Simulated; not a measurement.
## From formation energies to a reaction energy: Ga5BSb6

The calculation used an electronic-structure code, DFT PBE, scalar-relativistic, plane waves, PAW. All cells share a 420 eV cutoff and Γ-centred k meshes spaced at most about 0.3 Å⁻¹ (about 0.25 or finer for metals, 2π included). No spin polarisation.

Energies over the elements count from the elements' standard structures at the same level, with no fitted energy shifts.

All energies are static (0 K, no zero-point motion). These runs have no spin–orbit coupling, which can matter for Sb.

A trial structure of Ga5BSb6 (reached from: Ga and B ordered on wurtzite sites; relaxed: space group P3m1 (No. 156), a = 4.270 Å, c = 21.230 Å) has a formation energy of 0.027 eV/atom. At its composition the lowest mixture among the elements and 3 reference phases computed alike (others may be missing) consists of these:

| phase | source | ΔE_f (eV/atom) |
| --- | --- | --- |
| B (solid) | element | 0.000 |
| Sb (solid) | element | -0.002 |
| GaSb (F-43m) | COD | -0.166 |

The lowest database cell of Sb (-0.002) lies slightly below the reference, hence the non-zero entry.

Question: Write the balanced decomposition and find its energy per atom, per formula unit and per mole of formula units.

Answer: Balancing Ga, B and Sb gives Ga5BSb6 → B + Sb + 5 GaSb. The left side holds 12 atoms, and the products take 1/12 (B), 1/12 (Sb) and 10/12 (GaSb) of them. The mixture therefore lies at 1/12 × (0.000) + 1/12 × (-0.002) + 10/12 × (-0.166) = -0.139 eV/atom. The reaction energy is -0.139 − (0.027) = -0.166 eV/atom. Times 12 atoms that is -1.992 eV per Ga5BSb6, and times 96.485 it is -192 kJ per mole of Ga5BSb6. Decomposition is downhill, so the trial structure is unstable against this mixture.
